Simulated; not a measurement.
Reading a calculation: NiF₂ (CdI2-type structure)

The computed numbers are results of PBE, scalar-relativistic (collinear spin) in a plane-wave PAW code at 420 eV, 12×12×8 k-mesh, Gaussian smearing of 0.05 eV. The datasets are the program's generated set soft_2.

The start was a prototype's sites filled with these elements. The Crystallography Open Database lists the compound in space group P42/mnm, so this is a trial structure.

The relaxed structure (symmetry read at 0.01 Å). The structure is trigonal, space group P-3m1 (No. 164). Conventional cell: a = 3.100 Å, b = 3.100 Å, c = 5.120 Å, α = 90.00°, β = 90.00°, γ = 120.00°. Ni (site symmetry -3m) has 6 F at 2.04 Å as nearest neighbours. Around F (site symmetry 3m) lie 3 Ni at 2.04 Å. (Neighbours are counted to 15 % beyond the shortest distance.)

Results at this level of theory:

| Item | Value |
| --- | --- |
| Volume | 14.21 Å³/atom |
| Band gap | 1.48 eV |
| Smallest direct gap | 1.62 eV (over both spins) |
| Magnetic state | ferromagnetic |
| Site spin moments | Ni 1.65; F 0.15 μB |
| Spin moment of the cell | 2.00 μB |
| Bader charges | Ni 1.36; F -0.68 e |
| Formation energy from the elements (0 K, uncorrected) | -1.64 eV/atom |

Task: What kind of gap is it?

Result: It is indirect: 1.48 eV, against 1.62 eV for the smallest direct gap. Within 0.6 eV of the edges the projected states are 91 % Ni 3d at the top of the valence band and 83 % Ni 3d at the bottom of the conduction band. Both edges belong to the same 3d shell, so the gap lies inside that shell, split by exchange and the crystal field.

Task: What fixes the bond lengths?

Result: Shannon's ionic radii give a check on the bond lengths: Ni²⁺ with 6 neighbours 0.69 Å + F⁻ 1.30 Å = 1.99 Å against a computed mean of 2.04 Å. Sums and bonds agree within 3 %, so ion sizes set the bond lengths.

Task: How ionic is it?

Result: Bader charges against formal ones: Ni +1.36 (+2), F −0.68 (−1). The cations give up 68 % of the formal charge; Bader charges stay under formal ones because the anions' density reaches into the cations' basins.

Semilocal functionals underestimate band gaps, commonly by a third or more. The run wasn't fully tested for a lower electronic state. Site moments are of spin, integrated over atomic spheres. The moments were started parallel, and the real magnetic order may be another.

The run behind this (3 atoms in its input, 2 SCF iterations) took 34 s on 2 threads of Arm Neoverse V1, with a peak memory of 0.7 GiB. Command: `dft run input.yaml --threads 2 --pin off --max-ram 2662MiB --backend cpu --events-out ev --progress --plain --runs-dir out`. The host was shared with other jobs. The program was a development build.
